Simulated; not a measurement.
# LiCl (001) on Pb(100): work function and capacitance

Wanted: Δφ, ε and EOT of LiCl (001) on Pb(100).

Method: plane-wave DFT, PBE-D3(BJ), built-in PAW.

## (1) The starting structure

The cell holds 4 atoms: 4 Pb. Its edges and angles: a = 3.635 Å, b = 3.635 Å, c = 25.205 Å, α = 90.0°, β = 90.0°, γ = 90.0°. Vacuum lies along c.

## (2) The bare metal

The metal alone, strained to the film's lattice, gives the work function from which the change is counted. The dipole correction removes the false field that a one-sided slab makes across the periodic vacuum, so each face gets a flat vacuum level of its own.

Input file input.yaml:

```yaml
crystal:
  lattice:
    - [3.63452886, 0.0, 0.0]
    - [0.0, 3.63452886, 0.0]
    - [0.0, 0.0, 25.2046041098]
  atoms:
    - { symbol: Pb, position: [0.5, 0.5, 0.3570776181] }
    - { symbol: Pb, position: [0.0, 0.0, 0.452359206] }
    - { symbol: Pb, position: [0.5, 0.5, 0.547640794] }
    - { symbol: Pb, position: [0.0, 0.0, 0.6429223819] }
kpoints:
  mp_grid: { grid: [10, 10, 1] }
hamiltonian:
  xc: pbe
  dispersion: d3bj
scf:
  occupations: { method: fermi_dirac, width: 0.1 }
  convergence: { dr2_threshold: 1.0e-09 }
efield:
  axis: 3
  dipole_correction: true
  ramp_position: 0.97
  ramp_width: 0.06
relax:
  f_tol: 0.01
  max_steps: 90
  constraints: [{ sites: [0, 1] }]
output:
  write_potential: true
  write_density: true
  volumetric_format: npy
```

Started as:

```bash
$ dft run input.yaml --threads 4 --pin off --max-ram 8192MiB --backend cpu --events-out ev --progress --plain --runs-dir out
```

Numbers of over 12 decimals in the logs are rounded to 6 here.

The log of the run:

```text
Engine: dft, aarch64-unknown-linux-gnu
Pseudopotentials: kind: paw
Pseudopotential: Pb, paw, valence charge 14, recommended cutoff 420 eV (normal), Pb.paw
Functional definition: PBE
  parameter kappa = 0.804
  parameter beta = 0.066725
  exchange = pbe_x(kappa = kappa, mu = beta*pi^2/3)
  correlation = pbe_c(beta = beta)
Crystal: 4 atoms, lattice volume = 332.948 Å³
Basis set: ecut = 420 eV, 6421 PW (Γ), exchange–correlation on 50×50×360 points (8 copies of the dense FFT grid, shifted against one another)
Bands: 34, of which v1, the nominal top of the filled ones, is band 28 counted from 1 (27 counted from 0)
Symmetry: 8 space group operations
k-points: 21 of 100
Non-local potential: Pb, projectors of the file, l = 0: 2, l = 1: 2, l = 2: 2, l = 3: 2
PAW form: soft (Blöchl's): semilocal exchange-correlation on the pseudo side does not see the compensation charge
PAW one-centre angular grid: Pb, 590 points (default); XC on 64 Gauss nodes
Initial density: superposition of atomic densities (neutral atoms: chi_scale 0, normalization atom), corrected by the library's trained network
Initial wavefunctions: pseudopotential atomic-orbital guess
Functional: x = pbe(κ = 0.804, μ = 0.219515), c = pbe(β = 0.066725)
SCF iter   1: F=—  HF=-47626.362911 eV  |F-HF|=—  |Δ(HF+E_count)|=         —  Δρ=1.13e-3  dr2=2.54e-2  ethr=1.77e-3  p=0.000 e·Å  D=1.60e-14 V/Å  ΔV_dip=-0.00 eV  dr2_dipole=5.03e-7  V_vac-E_F(+/−)=3.66/3.66 eV  ⟨swp⟩=7.6  Hψ=3293  notcnv=0
efield: sawtooth ramp at fractional position 0.9700 (set: `efield.ramp_position`, or a place that a band, a saddle search or an elastic batch's reference lends), width 0.0600; the density the first Hamiltonian is built on has a dipole p = 0.000 e·Å; the dipole correction subtracts the counter field D = 1.60e-14 V/Å, which shifts the + side's vacuum level by -0.00 eV against the − side's; the planar-averaged density in the ramp window peaks in size at 5.0e-6 e/Å³
preconditioner: auto → LDOS  [metal: Δε(μ)=0.082 eV  Ē_g=15.657 eV  σ=0.100 eV  W_gap=0.20  n_scr=52 (ndim 8)  ℏωp=15.2 eV  f_vac=0.557  D(μ)=1.80/eV (n_scr^D=6)  β→1.0]
SCF iter   2: F=—  HF=-47626.362112 eV  |F-HF|=—  |Δ(HF+E_count)|=   8.00e-4  Δρ=6.41e-4  dr2=8.06e-3  ethr=4.53e-5  p=0.000 e·Å  D=1.76e-5 V/Å  ΔV_dip=-0.00 eV  dr2_dipole=1.03e-6  V_vac-E_F(+/−)=3.89/3.89 eV  ⟨swp⟩=3.3  Hψ=1602  notcnv=0  defer=1
SCF iter   3: F=—  HF=-47626.361503 eV  |F-HF|=—  |Δ(HF+E_count)|=   6.09e-4  Δρ=2.71e-4  dr2=6.76e-4  ethr=1.44e-5  p=0.000 e·Å  D=4.70e-7 V/Å  ΔV_dip=-0.00 eV  dr2_dipole=5.26e-9  V_vac-E_F(+/−)=3.86/3.86 eV  ⟨swp⟩=2.1  Hψ=1239  notcnv=0  defer=1
SCF iter   4: F=—  HF=-47626.361419 eV  |F-HF|=—  |Δ(HF+E_count)|=   8.38e-5  Δρ=4.76e-5  dr2=1.47e-5  ethr=1.21e-6  p=-0.000 e·Å  D=-3.29e-6 V/Å  ΔV_dip=0.00 eV  dr2_dipole=7.80e-9  V_vac-E_F(+/−)=3.87/3.87 eV  ⟨swp⟩=2.0  Hψ=1274  notcnv=0  defer=1
SCF iter   5: F=—  HF=-47626.361418 eV  |F-HF|=—  |Δ(HF+E_count)|=   2.87e-7  Δρ=1.23e-5  dr2=9.31e-7  ethr=2.62e-8  p=0.000 e·Å  D=3.69e-7 V/Å  ΔV_dip=-0.00 eV  dr2_dipole=6.81e-12  V_vac-E_F(+/−)=3.88/3.88 eV  ⟨swp⟩=2.9  Hψ=1309  notcnv=0  defer=1
SCF iter   6: F=—  HF=-47626.361244 eV  |F-HF|=—  |Δ(HF+E_count)|=   1.74e-4  Δρ=2.96e-6  dr2=2.90e-8  ethr=1.66e-9  p=-0.000 e·Å  D=-3.69e-7 V/Å  ΔV_dip=0.00 eV  dr2_dipole=1.24e-10  V_vac-E_F(+/−)=3.88/3.88 eV  ⟨swp⟩=3.0  Hψ=1427  notcnv=0  defer=1
SCF iter   7: F=—  HF=-47626.361244 eV  |F-HF|=—  |Δ(HF+E_count)|=   2.84e-8  Δρ=9.91e-7  dr2=4.34e-9  ethr=5.18e-11  p=0.000 e·Å  D=2.78e-7 V/Å  ΔV_dip=-0.00 eV  dr2_dipole=4.26e-11  V_vac-E_F(+/−)=3.88/3.88 eV  ⟨swp⟩=2.0  Hψ=1309  notcnv=0  defer=1
SCF iter   8: F=-47626.361244 eV  HF=-47626.361244 eV  |F-HF|=3.06e-10  |Δ(HF+E_count)|=   2.19e-9  Δρ=2.48e-7  dr2=2.18e-10  ethr=1.79e-12  p=-0.000 e·Å  D=-1.82e-8 V/Å  ΔV_dip=0.00 eV  dr2_dipole=7.48e-15  V_vac-E_F(+/−)=3.88/3.88 eV  ⟨swp⟩=9.0  Hψ=4571  notcnv=0
SCF 1 converged in 8 iterations: F = -47626.361244 eV  dr2 = 2.18e-10
  greatest PAW one-centre occupation: 0.979 electrons in one spin orbital (limit 2), on the Pb atom at site 0 (counted from 0), in its partial waves of l = 2
relax step   1: F+E_penalty+E_count = -47626.36124407 eV  Δ(F+E_penalty+E_count) = +0.000e0 eV  max|allowed force component| = 3.510e-1 eV/Å  Δτ_max = 0.0000 Å  (8 SCF iters, accepted)
Initial density: handed on by an earlier stage of this run
Initial wavefunctions: those handed on with the density
iter 1 solved again at ethr=1.10e-5 eV; its pass at ethr=3.10e-3 eV (dr2=6.13e-3 eV) is discarded
SCF iter   1: F=—  HF=-47626.372428 eV  |F-HF|=—  |Δ(HF+E_count)|=         —  Δρ=5.76e-4  dr2=7.31e-3  ethr=1.10e-5  p=-0.000 e·Å  D=-2.26e-8 V/Å  ΔV_dip=0.00 eV  dr2_dipole=2.14e-3  V_vac-E_F(+/−)=3.89/3.89 eV  ⟨swp⟩=2.0  Hψ=2583  notcnv=0  defer=1
efield: sawtooth ramp at fractional position 0.9700 (set: `efield.ramp_position`, or a place that a band, a saddle search or an elastic batch's reference lends), width 0.0600; the density the first Hamiltonian is built on has a dipole p = -0.000 e·Å; the dipole correction subtracts the counter field D = -2.26e-8 V/Å, which shifts the + side's vacuum level by +0.00 eV against the − side's; the planar-averaged density in the ramp window peaks in size at 5.4e-7 e/Å³
preconditioner: auto → LDOS  [metal: Δε(μ)=0.089 eV  Ē_g=15.681 eV  σ=0.100 eV  W_gap=0.22  n_scr=52 (ndim 8)  ℏωp=15.2 eV  f_vac=0.557  D(μ)=1.60/eV (n_scr^D=6)  β→1.0]
SCF iter   2: F=—  HF=-47626.371943 eV  |F-HF|=—  |Δ(HF+E_count)|=   4.85e-4  Δρ=1.83e-4  dr2=8.15e-4  ethr=1.10e-5  p=-0.002 e·Å  D=-1.10e-3 V/Å  ΔV_dip=0.03 eV  dr2_dipole=1.71e-4  V_vac-E_F(+/−)=3.93/3.90 eV  ⟨swp⟩=1.9  Hψ=773  notcnv=0  defer=1
SCF iter   3: F=—  HF=-47626.371881 eV  |F-HF|=—  |Δ(HF+E_count)|=   6.21e-5  Δρ=8.21e-5  dr2=4.97e-5  ethr=1.45e-6  p=-0.001 e·Å  D=-7.50e-4 V/Å  ΔV_dip=0.02 eV  dr2_dipole=2.59e-7  V_vac-E_F(+/−)=3.91/3.90 eV  ⟨swp⟩=3.0  Hψ=1379  notcnv=0  defer=1
SCF iter   4: F=—  HF=-47626.371879 eV  |F-HF|=—  |Δ(HF+E_count)|=   2.36e-6  Δρ=2.91e-5  dr2=6.13e-6  ethr=8.87e-8  p=-0.001 e·Å  D=-7.17e-4 V/Å  ΔV_dip=0.02 eV  dr2_dipole=8.49e-8  V_vac-E_F(+/−)=3.92/3.90 eV  ⟨swp⟩=2.0  Hψ=1308  notcnv=0  defer=1
SCF iter   5: F=—  HF=-47626.371876 eV  |F-HF|=—  |Δ(HF+E_count)|=   3.11e-6  Δρ=4.86e-6  dr2=2.48e-7  ethr=1.09e-8  p=-0.001 e·Å  D=-7.16e-4 V/Å  ΔV_dip=0.02 eV  dr2_dipole=8.94e-10  V_vac-E_F(+/−)=3.92/3.90 eV  ⟨swp⟩=2.0  Hψ=1269  notcnv=0  defer=1
[...]
preconditioner: auto → LDOS  [metal: Δε(μ)=0.103 eV  Ē_g=15.668 eV  σ=0.100 eV  W_gap=0.25  n_scr=52 (ndim 8)  ℏωp=15.2 eV  f_vac=0.556  D(μ)=1.60/eV (n_scr^D=6)  β→1.0]
SCF iter   2: F=—  HF=-47626.374740 eV  |F-HF|=—  |Δ(HF+E_count)|=   1.66e-5  Δρ=8.31e-5  dr2=2.53e-4  ethr=8.98e-7  p=-0.001 e·Å  D=-6.49e-4 V/Å  ΔV_dip=0.02 eV  dr2_dipole=6.77e-5  V_vac-E_F(+/−)=3.91/3.90 eV  ⟨swp⟩=2.6  Hψ=1322  notcnv=0  defer=1
SCF iter   3: F=—  HF=-47626.374722 eV  |F-HF|=—  |Δ(HF+E_count)|=   1.81e-5  Δρ=2.89e-5  dr2=4.55e-6  ethr=4.51e-7  p=-0.001 e·Å  D=-5.66e-4 V/Å  ΔV_dip=0.01 eV  dr2_dipole=2.30e-7  V_vac-E_F(+/−)=3.91/3.89 eV  ⟨swp⟩=1.8  Hψ=842  notcnv=0  defer=1
SCF iter   4: F=—  HF=-47626.374552 eV  |F-HF|=—  |Δ(HF+E_count)|=   1.70e-4  Δρ=1.54e-5  dr2=1.84e-6  ethr=8.12e-9  p=-0.001 e·Å  D=-4.83e-4 V/Å  ΔV_dip=0.01 eV  dr2_dipole=2.43e-7  V_vac-E_F(+/−)=3.90/3.89 eV  ⟨swp⟩=2.0  Hψ=1326  notcnv=0  defer=1
SCF iter   5: F=—  HF=-47626.374552 eV  |F-HF|=—  |Δ(HF+E_count)|=   2.35e-7  Δρ=4.05e-6  dr2=1.11e-7  ethr=3.28e-9  p=-0.001 e·Å  D=-4.68e-4 V/Å  ΔV_dip=0.01 eV  dr2_dipole=3.16e-8  V_vac-E_F(+/−)=3.90/3.89 eV  ⟨swp⟩=2.7  Hψ=1278  notcnv=0  defer=1
SCF iter   6: F=—  HF=-47626.374552 eV  |F-HF|=—  |Δ(HF+E_count)|=   4.41e-9  Δρ=8.59e-7  dr2=3.89e-9  ethr=1.98e-10  p=-0.001 e·Å  D=-4.69e-4 V/Å  ΔV_dip=0.01 eV  dr2_dipole=1.03e-10  V_vac-E_F(+/−)=3.90/3.89 eV  ⟨swp⟩=2.8  Hψ=1380  notcnv=0  defer=1
SCF iter   7: F=-47626.374552 eV  HF=-47626.374552 eV  |F-HF|=7.28e-12  |Δ(HF+E_count)|=   2.55e-9  Δρ=2.23e-7  dr2=4.23e-10  ethr=1.79e-12  p=-0.001 e·Å  D=-4.68e-4 V/Å  ΔV_dip=0.01 eV  dr2_dipole=6.99e-11  V_vac-E_F(+/−)=3.90/3.89 eV  ⟨swp⟩=8.8  Hψ=4583  notcnv=0
SCF 3 converged in 7 iterations: F = -47626.374552 eV  dr2 = 4.23e-10
relax step   3: F+E_penalty+E_count = -47626.37455205 eV  Δ(F+E_penalty+E_count) = -2.849e-3 eV  max|allowed force component| = 4.484e-2 eV/Å  Δτ_max = 0.0386 Å  (7 SCF iters, accepted)
[...]
relax step   4: F+E_penalty+E_count = -47626.37471786 eV  Δ(F+E_penalty+E_count) = -1.658e-4 eV  max|allowed force component| = 3.377e-2 eV/Å  Δτ_max = 0.0245 Å  (7 SCF iters, accepted)
SCF iter   1: F=—  HF=-47626.375037 eV  |F-HF|=—  |Δ(HF+E_count)|=         —  Δρ=5.78e-5  dr2=2.56e-5  ethr=4.00e-7  p=-0.001 e·Å  D=-3.24e-4 V/Å  ΔV_dip=0.01 eV  dr2_dipole=4.03e-6  V_vac-E_F(+/−)=3.90/3.89 eV  ⟨swp⟩=3.3  Hψ=1859  notcnv=0  defer=1
efield: sawtooth ramp at fractional position 0.9700 (set: `efield.ramp_position`, or a place that a band, a saddle search or an elastic batch's reference lends), width 0.0600; the density the first Hamiltonian is built on has a dipole p = -0.001 e·Å; the dipole correction subtracts the counter field D = -3.24e-4 V/Å, which shifts the + side's vacuum level by +0.01 eV against the − side's; the planar-averaged density in the ramp window peaks in size at 5.0e-7 e/Å³
preconditioner: auto → LDOS  [metal: Δε(μ)=0.106 eV  Ē_g=15.666 eV  σ=0.100 eV  W_gap=0.26  n_scr=52 (ndim 8)  ℏωp=15.2 eV  f_vac=0.555  D(μ)=1.61/eV (n_scr^D=6)  β→1.0]
SCF iter   2: F=—  HF=-47626.375040 eV  |F-HF|=—  |Δ(HF+E_count)|=   3.14e-6  Δρ=1.52e-5  dr2=8.12e-6  ethr=4.57e-8  p=-0.001 e·Å  D=-3.99e-4 V/Å  ΔV_dip=0.01 eV  dr2_dipole=3.11e-6  V_vac-E_F(+/−)=3.90/3.89 eV  ⟨swp⟩=2.3  Hψ=1139  notcnv=0  defer=1
SCF iter   3: F=—  HF=-47626.375040 eV  |F-HF|=—  |Δ(HF+E_count)|=   5.86e-7  Δρ=6.95e-6  dr2=4.11e-7  ethr=1.45e-8  p=-0.001 e·Å  D=-3.79e-4 V/Å  ΔV_dip=0.01 eV  dr2_dipole=6.14e-8  V_vac-E_F(+/−)=3.90/3.89 eV  ⟨swp⟩=2.3  Hψ=1245  notcnv=0  defer=1
SCF iter   4: F=—  HF=-47626.374864 eV  |F-HF|=—  |Δ(HF+E_count)|=   1.76e-4  Δρ=2.75e-6  dr2=5.46e-8  ethr=7.33e-10  p=-0.001 e·Å  D=-3.84e-4 V/Å  ΔV_dip=0.01 eV  dr2_dipole=1.84e-9  V_vac-E_F(+/−)=3.90/3.89 eV  ⟨swp⟩=2.0  Hψ=1302  notcnv=0  defer=1
SCF iter   5: F=—  HF=-47626.374864 eV  |F-HF|=—  |Δ(HF+E_count)|=  2.04e-10  Δρ=6.06e-7  dr2=2.98e-9  ethr=9.75e-11  p=-0.001 e·Å  D=-3.86e-4 V/Å  ΔV_dip=0.01 eV  dr2_dipole=6.87e-10  V_vac-E_F(+/−)=3.90/3.89 eV  ⟨swp⟩=2.5  Hψ=1379  notcnv=0  defer=1
SCF iter   6: F=-47626.374864 eV  HF=-47626.374864 eV  |F-HF|=1.46e-11  |Δ(HF+E_count)|=   1.48e-9  Δρ=1.72e-7  dr2=1.68e-10  ethr=1.79e-12  p=-0.001 e·Å  D=-3.86e-4 V/Å  ΔV_dip=0.01 eV  dr2_dipole=8.31e-12  V_vac-E_F(+/−)=3.90/3.89 eV  ⟨swp⟩=8.4  Hψ=4457  notcnv=0
SCF 5 converged in 6 iterations: F = -47626.374864 eV  dr2 = 1.68e-10
relax step   5: F+E_penalty+E_count = -47626.37486419 eV  Δ(F+E_penalty+E_count) = -1.463e-4 eV  max|allowed force component| = 2.182e-3 eV/Å  Δτ_max = 0.0084 Å  (6 SCF iters, accepted)
NSCF: frozen V_eff on 21 k-points
the band table was solved once a step of the walk had ended and its energy, with any forces and stress, was formed, with the checks that follow a solve (3193 applications of the Hamiltonian). They found nothing against the state; the energy, forces and stress were not computed again (output.eigenvalues in the input reference)
WARN: The output density's exchange-correlation potential varies sharply where the density is thin. Do not read a vacuum level from v_tot or v_xc, or from such a field of the output density. On a cell that repeats whose density bears no net charge and no dipole along the vacuum's axis use v_es (v_loc + v_h of the components); under efield.dipole_correction with no amplitude use v_es + v_field, which holds any externa [...]
SCF converged after 6 iterations
Free energy (F): -47626.374864 eV
Harris-Foulkes:  -47626.374864 eV  (|F-HF|=1.46e-11)
Internal energy: -47626.319338 eV  (E = F + TS)
E sigma→0 (E₀):  -47626.347101 eV
Entropy (-TS):   -0.055526 eV (-13.882 meV/atom)
Fermi energy:    1.521989 eV
Dipole field:    D = -0.000389 V/Å  (p = -0.000715 e·Å, saw-weighted, corrected)
Work function:   Φ+ = 3.8994 eV   Φ− = 3.8896 eV
Levels:          The Fermi level and band energies are counted from a zero that moves with the ramp; work functions are not
--- Per-component energies (eV) ---
  E_band       = -669.312557
  E_kinetic    = 1150.681037
  E_local      = -39373.430024  (includes V_loc(G=0)·N_el)
  E_nonlocal   = 1397.925277
  E_hartree    = 19009.792762
  E_xc         = -880.318377
  E_vxc        = -526.076053  (∫ρ·V_xc dr)
  E_paw        = -41621.637088  (= ΣΔE_a)
  E_vpaw       = -1337.998949  (= ΣTr[D̂ρ^β])
  E_aug_tail   = 0.000201  (compensation charges beyond the density's cutoff)
  E_efield     = 0.000000  (sawtooth field / dipole correction)
  E_vefield    = 0.000662  (∫n·V_field dr)
  E_ewald      = 12691.860839
  E_disp       = -1.193964  (pairwise vdW)
  E_smearing   = -0.055526  (= −TS)
  E_closure    = -0.000000  (closes the sum)
  Σ components = -47626.374864   (vs F -47626.374864, Δ=0.00e0)
--- Forces (eV/Å), atoms counted from 1 ---
  atom   1  Pb     0.00000000    -0.00000000     0.24214708
  atom   2  Pb    -0.00000000     0.00000000    -0.24277844
  atom   3  Pb    -0.00000000    -0.00000000    -0.00155069
  atom   4  Pb     0.00000000     0.00000000     0.00218164
  max |Σ_I F_I| component: 4.01e-7 eV/Å
--- Band table (eV; the first three rows and the last of 21) ---
  k-point 0: bands = [... 24 lower, -0.5032, 1.2641, 3.3580, 3.4928, 3.4928, 4.4578, 4.4578, 4.9138, ... 2 higher]
  k-point 1: bands = [... 24 lower, -0.3947, 1.0710, 2.5242, 2.8772, 3.6247, 4.3496, 4.4112, 4.5736, ... 2 higher]
  k-point 2: bands = [... 24 lower, -0.1784, 0.2258, 1.0950, 2.1378, 3.0818, 4.0123, 4.2672, 4.8056, ... 2 higher]
  k-point 20: bands = [... 24 lower, -1.2579, -1.2579, -0.2878, -0.2878, 1.4550, 1.4550, 2.1817, 2.1868, ... 2 higher]
--- Relaxed structure (5 steps of the walk, 5 accepted, 0 SCFs on fresh bases) ---
  F+E_penalty+E_count = -47626.37486419 eV   max|allowed force component| = 2.182e-3 eV/Å
  atoms:
    - { symbol: Pb, position: [0.500000, 0.500000, 0.357078] }
    - { symbol: Pb, position: [0.0, 0.0, 0.452359206] }
    - { symbol: Pb, position: [0.500000, 0.500000, 0.551403] }
    - { symbol: Pb, position: [1.4290152169049798e-18, 0, 0.643983] }
```

It took 25 s on 4 threads of Arm Neoverse V2, shared host; peak memory 0.56 GiB; 85 s of CPU time.

Step by step:

| step | energy less that of the first step (eV) | largest force component (eV/Å) |
| --- | --- | --- |
| 1 | 0.0000 | 0.3510 |
| 2 | -0.0105 | 0.1127 |
| 3 | -0.0133 | 0.0448 |
| 4 | -0.0135 | 0.0338 |
| 5 | -0.0136 | 0.0022 |

The run keeps the 8 symmetry operations that it works with, so distortions that break them were not tested.

The atoms that moved most (Å):

| atom | dx | dy | dz | length |
| --- | --- | --- | --- | --- |
| Pb3 | 0.000 | 0.000 | 0.095 | 0.095 |
| Pb4 | 0.000 | 0.000 | 0.027 | 0.027 |

Final coordinates:

```xyz
4
Lattice="3.6345 0.0000 0.0000 0.0000 3.6345 0.0000 0.0000 0.0000 25.2046" Properties=species:S:1:pos:R:3
Pb    1.8173    1.8173    9.0000
Pb    0.0000    0.0000   11.4015
Pb    1.8173    1.8173   13.8979
Pb    0.0000    0.0000   16.2313
```

Numbers from this step:

- energy at zero smearing: -47626.3471 eV
- work function, upper face: 3.899 eV
- dipole along the normal: -7.15e-4 e·Å

Running mean over 2.402 and then 2.57 Å of the planar mean; the ramp of the sawtooth is left out. Electron's electrostatic potential energy less the Fermi level against z:

| z (Å) | electron's electrostatic potential energy less the Fermi level (eV) |
| --- | --- |
| 3.5 | 3.89 |
| 4.0 | 3.89 |
| 4.5 | 3.88 |
| 5.0 | 3.86 |
| 5.5 | 3.79 |
| 6.0 | 3.56 |
| 6.5 | 2.93 |
| 7.0 | 1.81 |
| 7.5 | 0.298 |
| 8.0 | -1.33 |
| 8.5 | -2.87 |
| 9.0 | -4.04 |
| 9.5 | -4.71 |
| 10.0 | -4.96 |
| 10.5 | -5.00 |
| 11.0 | -4.95 |
| 11.5 | -4.87 |
| 12.0 | -4.80 |
| 12.5 | -4.78 |
| 13.0 | -4.80 |
| 13.5 | -4.90 |
| 14.0 | -5.05 |
| 14.5 | -5.18 |
| 15.0 | -5.21 |
| 15.5 | -5.08 |
| 16.0 | -4.57 |
| 16.5 | -3.56 |
| 17.0 | -2.10 |
| 17.5 | -0.455 |
| 18.0 | 1.15 |
| 18.5 | 2.48 |
| 19.0 | 3.34 |
| 19.5 | 3.73 |
| 20.0 | 3.85 |
| 20.5 | 3.88 |
| 21.0 | 3.89 |
| 21.5 | 3.90 |
| 22.0 | 3.90 |

The relaxation took 5 steps and lowered the energy by 0.014 eV; the largest force on the free atoms ends at 0.0022 eV/Å.

The work function of the upper face is 3.90 eV.

(Continued in part 2 of 5.)

[Logs are printed without paths, hosts, clocks, repeated set-up lines and the standing remarks that a program may print on its own settings, such as how far it seeks lower states.]

[Hosts, paths, dates, database ids (printed as entryN), source tags and the programs' standing remarks are cut or masked in the printed files.]

[Maps of the electrostatic potential energy from the program leave out the sawtooth potential of an applied field or a dipole correction, so their vacuum need not be flat; planar profiles and work functions include it.]
